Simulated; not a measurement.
Input and command of a calculation (plane waves; scalar-relativistic PAW potentials unless the input names others):

```yaml
crystal:
  lattice:
    - [4.5241726977, 0.0, 0.0]
    - [-2.2620863489, 3.9180484873, 0.0]
    - [0.0, 0.0, 3.6927615898]
  atoms:
    - { symbol: Al, position: [0.0, 0.0, 0.5] }
    - { symbol: Al, position: [0.3333333333, 0.6666666667, 0.0] }
    - { symbol: Al, position: [0.6666666667, 0.3333333333, 0.0] }
    - { symbol: C, position: [0.0, 0.0, 0.0] }
basis:
  ecutwfc: 420
kpoints:
  mp_grid: { grid: [12, 12, 12] }
hamiltonian:
  xc: pbe
scf:
  occupations: { method: gaussian, width: 0.1 }
  mixing: { algorithm: anderson, beta: 0.005, ndim: 1 }
  max_iter: 80
output:
  forces: true
  eigenvalues: true
  stress: true
```

```bash
dft run input.yaml --threads 1 --pin off --max-ram 2560MiB --backend cpu --events-out ev --progress --plain --runs-dir out
```

Abridged log:
```
Basis set: ecut = 420 eV, 1267 PW (Γ), exchange–correlation on 64×64×50 points (8 copies of the dense FFT grid, shifted against one another)
Bands: 11, of which v1, the nominal top of the filled ones, is band 7 counted from 1 (6 counted from 0)
Symmetry: 24 space group operations
k-points: 133 of 1728
SCF iter   1: F=—  HF=-1859.967863 eV  |F-HF|=—  |Δ(HF+E_count)|=         —  Δρ=5.39e-3  dr2=1.66e-2  ethr=1.77e-3  ⟨swp⟩=6.1  Hψ=10489  notcnv=0
SCF iter   2: F=—  HF=-1859.967866 eV  |F-HF|=—  |Δ(HF+E_count)|=   2.80e-6  Δρ=5.39e-3  dr2=1.64e-2  ethr=1.27e-4  ⟨swp⟩=1.0  Hψ=2527  notcnv=0
SCF iter   3: F=—  HF=-1859.967828 eV  |F-HF|=—  |Δ(HF+E_count)|=   3.83e-5  Δρ=5.36e-3  dr2=1.63e-2  ethr=1.27e-4  ⟨swp⟩=1.0  Hψ=1421  notcnv=0
SCF iter   4: F=—  HF=-1859.967791 eV  |F-HF|=—  |Δ(HF+E_count)|=   3.65e-5  Δρ=5.34e-3  dr2=1.61e-2  ethr=1.25e-4  ⟨swp⟩=1.0  Hψ=1421  notcnv=0
SCF iter   5: F=—  HF=-1859.967755 eV  |F-HF|=—  |Δ(HF+E_count)|=   3.62e-5  Δρ=5.31e-3  dr2=1.59e-2  ethr=1.24e-4  ⟨swp⟩=1.0  Hψ=1421  notcnv=0
SCF iter   6: F=—  HF=-1859.967719 eV  |F-HF|=—  |Δ(HF+E_count)|=   3.57e-5  Δρ=5.28e-3  dr2=1.58e-2  ethr=1.23e-4  ⟨swp⟩=1.0  Hψ=1421  notcnv=0
SCF iter   7: F=—  HF=-1859.967684 eV  |F-HF|=—  |Δ(HF+E_count)|=   3.53e-5  Δρ=5.25e-3  dr2=1.56e-2  ethr=1.21e-4  ⟨swp⟩=1.0  Hψ=1421  notcnv=0
SCF iter   8: F=—  HF=-1859.967649 eV  |F-HF|=—  |Δ(HF+E_count)|=   3.51e-5  Δρ=5.23e-3  dr2=1.55e-2  ethr=1.20e-4  ⟨swp⟩=1.0  Hψ=1421  notcnv=0
   ...
SCF iter  29: F=—  HF=-1859.967002 eV  |F-HF|=—  |Δ(HF+E_count)|=   2.76e-5  Δρ=4.71e-3  dr2=1.26e-2  ethr=9.75e-5  ⟨swp⟩=1.0  Hψ=1421  notcnv=0
SCF iter  30: F=—  HF=-1859.966974 eV  |F-HF|=—  |Δ(HF+E_count)|=   2.71e-5  Δρ=4.68e-3  dr2=1.24e-2  ethr=9.66e-5  ⟨swp⟩=1.0  Hψ=1421  notcnv=0
SCF iter  31: F=—  HF=-1859.966769 eV  |F-HF|=—  |Δ(HF+E_count)|=   2.05e-4  Δρ=4.65e-3  dr2=1.23e-2  ethr=7.69e-6  ⟨swp⟩=1.8  Hψ=4120  notcnv=0
Mixer restart at iter 31: flushing history
iteration 31: the SCF's residuals had fallen too slowly under its mixing. It goes on by minimising its free energy, and can end on another state than longer mixing would; under `scf.algorithm: density_mixing` no SCF does so, but by `scf.convergence.dm_fallback`
SCF iter  32: F=—  HF=-1859.964413 eV  |F-HF|=—  |Δ(HF+E_count)|=   2.36e-3  Δρ=1.05e-3  dr2=1.13e-3  ethr=7.69e-6  ⟨swp⟩=3.5  Hψ=15313  notcnv=0
SCF iter  33: F=—  HF=-1859.964043 eV  |F-HF|=—  |Δ(HF+E_count)|=   3.70e-4  Δρ=1.95e-4  dr2=6.36e-5  ethr=7.69e-6  ⟨swp⟩=3.3  Hψ=8123  notcnv=0
SCF iter  34: F=—  HF=-1859.964026 eV  |F-HF|=—  |Δ(HF+E_count)|=   1.78e-5  Δρ=3.42e-5  dr2=1.59e-6  ethr=4.89e-7  ⟨swp⟩=2.3  Hψ=6744  notcnv=0
SCF iter  35: F=-1859.964025 eV  HF=-1859.964025 eV  |F-HF|=3.51e-9  |Δ(HF+E_count)|=   5.56e-7  Δρ=1.99e-6  dr2=5.42e-9  ethr=7.69e-10  ⟨swp⟩=3.3  Hψ=5574  notcnv=0
SCF iter  36: F=-1859.964025 eV  HF=-1859.964025 eV  |F-HF|=3.51e-9  |Δ(HF+E_count)|=  4.55e-13  Δρ=1.99e-6  dr2=5.42e-9  ethr=4.17e-11  ⟨swp⟩=1.4  Hψ=5168  notcnv=0
SCF 1 converged in 36 iterations: F = -1859.964025 eV  dr2 = 5.42e-9
SCF converged after 36 iterations
Free energy (F): -1859.964025 eV
Harris-Foulkes:  -1859.964025 eV  (|F-HF|=3.51e-9)
Internal energy: -1859.958799 eV  (E = F + TS)
E sigma→0 (E₀):  -1859.961412 eV
Entropy (-TS):   -0.005226 eV (-1.307 meV/atom)
Fermi energy:    6.783295 eV
--- Forces (eV/Å), atoms counted from 1 ---
  atom   1  Al     0.00000000     0.00000000     0.00000000
  atom   2  Al     0.00000000     0.00000000     0.00000000
  atom   3  Al     0.00000000     0.00000000     0.00000000
  atom   4  C      0.00000000     0.00000000     0.00000000
--- Stress (GPa, compression-positive) ---
        0.009848       0.000000       0.000000
        0.000000       0.009848       0.000000
        0.000000       0.000000      -0.012486
  P = ⅓ Tr σ = 0.0024 GPa (0.024 kbar)
```

One setting here is unusual or wrong in general: mixing far too weak (scf.mixing: not typed → {"algorithm": "anderson", "beta": 0.005, "ndim": 1}). For this cell it did little harm to the result: the run converged in 36 SCF iterations with an energy at zero smearing within 0.01 meV/atom of the reference's, pressure 0.00 GPa, largest force 0.000 eV/Å, no gap on the mesh. A reference run on usual settings, whose relaxation ended at this geometry, converged, and the end of its own relaxation has pressure 0.00 GPa, largest force 0.000 eV/Å, no gap on the mesh.

It took 33 s on 1 thread of Arm Neoverse V1, with other jobs on the host, peak memory 0.45 GiB.